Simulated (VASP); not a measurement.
# Mg: 2 changes to a working input (nudged elastic band)

Mg, slab, 13 atoms in the cell. PBE, nudged elastic band; PAW potentials Mg (PBE set).

This input works:

INCAR.step1:
```
SYSTEM = Mg
ALGO = Normal ; EDIFF = 1E-6
EDIFFG = -0.02 ; ENCUT = 200
IBRION = 2 ; ISIF = 2
ISMEAR = 1 ; KPAR = 3
LASPH = .TRUE. ; LCHARG = .FALSE.
LREAL = .FALSE. ; LWAVE = .FALSE.
NELM = 100 ; NSW = 100
POTIM = 0.5 ; PREC = Normal
SIGMA = 0.1
```

INCAR.step3, as INCAR.step1 but for:
```
- EDIFFG = -0.02
- IBRION = 2
- ISIF = 2
- KPAR = 3
- POTIM = 0.5
+ EDIFFG = -0.05
+ IBRION = 1
+ IMAGES = 3
+ POTIM = 0.3
+ SPRING = -5
```

KPOINTS:
```
k-points
0
Gamma
  3 3 1
```

00/POSCAR:
```
Mg
1.0
    6.4186000000      0.0000000000      0.0000000000
    3.2093000000      5.5586706568      0.0000000000
    0.0000000000      0.0000000000     20.3803000000
Mg
13
Selective dynamics
Direct
    0.0000000000      0.0000000000      0.2944019470  F F F
    0.5000000000      0.0000000000      0.2944019470  F F F
    0.0000000000      0.5000000000      0.2944019470  F F F
    0.5000000000      0.5000000000      0.2944019470  F F F
    0.8332576897      0.3333711551      0.4219306841  T T T
    0.3333711551      0.3333711551      0.4219306841  T T T
    0.8333333333      0.8333333333      0.4183921711  T T T
    0.3333711551      0.8332576897      0.4219306841  T T T
    0.9953886726      0.9953886726      0.5449844634  T T T
    0.5092226548      0.9953886726      0.5449844634  T T T
    0.9953886726      0.5092226548      0.5449844634  T T T
    0.5000000000      0.5000000000      0.5537952107  T T T
    0.1666666667      0.1666666667      0.6612125891  T T T
```

01/POSCAR:
```
Mg
1.0
    6.4186000000      0.0000000000      0.0000000000
    3.2093000000      5.5586706568      0.0000000000
    0.0000000000      0.0000000000     20.3803000000
Mg
13
Selective dynamics
Direct
    0.0000000000      0.0000000000      0.2944019470  F F F
    0.5000000000      0.0000000000      0.2944019470  F F F
    0.0000000000      0.5000000000      0.2944019470  F F F
    0.5000000000      0.5000000000      0.2944019470  F F F
    0.8332766006      0.3333616997      0.4219319984  T T T
    0.3336693228      0.3327464534      0.4214618205  T T T
    0.8327180871      0.8336409564      0.4188079358  T T T
    0.3336693228      0.8335842237      0.4214618205  T T T
    0.9976214317      0.9943816501      0.5450030546  T T T
    0.5069169911      0.9965415045      0.5471726288  T T T
    0.9976214317      0.5079969183      0.5450030546  T T T
    0.4978401456      0.5010799272      0.5516111151  T T T
    0.0833333334      0.2083333334      0.6617928751  T T T
```

02/POSCAR:
```
Mg
1.0
    6.4186000000      0.0000000000      0.0000000000
    3.2093000000      5.5586706568      0.0000000000
    0.0000000000      0.0000000000     20.3803000000
Mg
13
Selective dynamics
Direct
    0.0000000000      0.0000000000      0.2944019470  F F F
    0.5000000000      0.0000000000      0.2944019470  F F F
    0.0000000000      0.5000000000      0.2944019470  F F F
    0.5000000000      0.5000000000      0.2944019470  F F F
    0.8332955115      0.3333522442      0.4219333128  T T T
    0.3339674904      0.3321217518      0.4209929570  T T T
    0.8321028409      0.8339485795      0.4192237005  T T T
    0.3339674904      0.8339107577      0.4209929570  T T T
    0.9998541907      0.9933746275      0.5450216458  T T T
    0.5046113274      0.9976943363      0.5493607943  T T T
    0.9998541907      0.5067711818      0.5450216458  T T T
    0.4956802912      0.5021598544      0.5494270195  T T T
    0.0000000000      0.2500000000      0.6623731612  T T T
```

03/POSCAR:
```
Mg
1.0
    6.4186000000      0.0000000000      0.0000000000
    3.2093000000      5.5586706568      0.0000000000
    0.0000000000      0.0000000000     20.3803000000
Mg
13
Selective dynamics
Direct
    0.0000000000      0.0000000000      0.2944019470  F F F
    0.5000000000      0.0000000000      0.2944019470  F F F
    0.0000000000      0.5000000000      0.2944019470  F F F
    0.5000000000      0.5000000000      0.2944019470  F F F
    0.8333144224      0.3333427888      0.4219346272  T T T
    0.3342656581      0.3314970501      0.4205240934  T T T
    0.8314875947      0.8342562026      0.4196394652  T T T
    0.3342656581      0.8342372917      0.4205240934  T T T
    1.0020869497      0.9923676050      0.5450402370  T T T
    0.5023056637      0.9988471682      0.5515489597  T T T
    1.0020869497      0.5055454453      0.5450402370  T T T
    0.4935204368      0.5032397816      0.5472429238  T T T
   -0.0833333334      0.2916666666      0.6629534472  T T T
```

04/POSCAR:
```
Mg
1.0
    6.4186000000      0.0000000000      0.0000000000
    3.2093000000      5.5586706568      0.0000000000
    0.0000000000      0.0000000000     20.3803000000
Mg
13
Selective dynamics
Direct
    0.0000000000      0.0000000000      0.2944019470  F F F
    0.5000000000      0.0000000000      0.2944019470  F F F
    0.0000000000      0.5000000000      0.2944019470  F F F
    0.5000000000      0.5000000000      0.2944019470  F F F
    0.8333333333      0.3333333333      0.4219359415  T T T
    0.3345638257      0.3308723484      0.4200552299  T T T
    0.8308723484      0.8345638257      0.4200552299  T T T
    0.3345638257      0.8345638257      0.4200552299  T T T
    1.0043197088      0.9913605824      0.5450588282  T T T
    0.5000000000      1.0000000000      0.5537371252  T T T
    1.0043197088      0.5043197088      0.5450588282  T T T
    0.4913605824      0.5043197088      0.5450588282  T T T
   -0.1666666667      0.3333333333      0.6635337332  T T T
```

POSCAR.step1:
```
Mg
1.0
    6.4186000000      0.0000000000      0.0000000000
    3.2093000000      5.5586706568      0.0000000000
    0.0000000000      0.0000000000     20.3803000000
Mg
13
Selective dynamics
Direct
    0.0000000000      0.0000000000      0.2944019470  F F F
    0.5000000000      0.0000000000      0.2944019470  F F F
    0.0000000000      0.5000000000      0.2944019470  F F F
    0.5000000000      0.5000000000      0.2944019470  F F F
   -0.1666666667      0.3333333333      0.4222288190  T T T
    0.3333333333      0.3333333333      0.4222288190  T T T
   -0.1666666667      0.8333333333      0.4222288190  T T T
    0.3333333333      0.8333333333      0.4222288190  T T T
    0.0000000000      0.0000000000      0.5500556910  T T T
    0.5000000000      0.0000000000      0.5500556910  T T T
    0.0000000000      0.5000000000      0.5500556910  T T T
    0.5000000000      0.5000000000      0.5500556910  T T T
    0.1666666667      0.1666666667      0.6506643564  T T T
```

POSCAR.step2:
```
Mg
1.0
    6.4186000000      0.0000000000      0.0000000000
    3.2093000000      5.5586706568      0.0000000000
    0.0000000000      0.0000000000     20.3803000000
Mg
13
Selective dynamics
Direct
    0.0000000000      0.0000000000      0.2944019470  F F F
    0.5000000000      0.0000000000      0.2944019470  F F F
    0.0000000000      0.5000000000      0.2944019470  F F F
    0.5000000000      0.5000000000      0.2944019470  F F F
   -0.1666666667      0.3333333333      0.4222288190  T T T
    0.3333333333      0.3333333333      0.4222288190  T T T
   -0.1666666667      0.8333333333      0.4222288190  T T T
    0.3333333333      0.8333333333      0.4222288190  T T T
    0.0000000000      0.0000000000      0.5500556910  T T T
    0.5000000000      0.0000000000      0.5500556910  T T T
    0.0000000000      0.5000000000      0.5500556910  T T T
    0.5000000000      0.5000000000      0.5500556910  T T T
   -0.1666666667      0.3333333333      0.6506643564  T T T
```

Commands (each step's output is kept before the next begins):
```
cat potpaw_PBE.64/Mg/POTCAR > POTCAR
cp INCAR.step1 INCAR
cp POSCAR.step1 POSCAR
mpirun -np 3 vasp_std > vasp.out
cp POSCAR.step2 POSCAR
mpirun -np 3 vasp_std > vasp.out
# 00 and 04 hold the relaxed ends; the images between are interpolated (pair-distance (IDPP))
cp INCAR.step3 INCAR
mpirun -np 3 vasp_std > vasp.out
```

Change A:

```
(step 3)
- NSW = 100
+ NSW = 4
```

Change B:

```
(step 3)
- SPRING = -5
+ SPRING = -200
```

How does each of the changed runs end?

## Answer

- A: NSW stops the run before it has reached its goal. Too few ionic steps.
- B: The run ends normally, and stays near the working input's results: barrier within 0.02 eV.

NSW ends the run before it has reached its goal, and VASP stops without an error.

Time and hardware: 4 timed runs behind this (inputs of 13 atoms; 1 unconverged or failed) lasted 4 min to 1.7 h of wall time each, on 3 MPI ranks of Intel Xeon Platinum 8259CL (Skylake/Cascade Lake). Among them: PBE path search (2 runs), 5 to 6.8 min each; PBE relaxation, 1.7 h. Each time covers all that its run computed. The hosts were shared with other jobs.
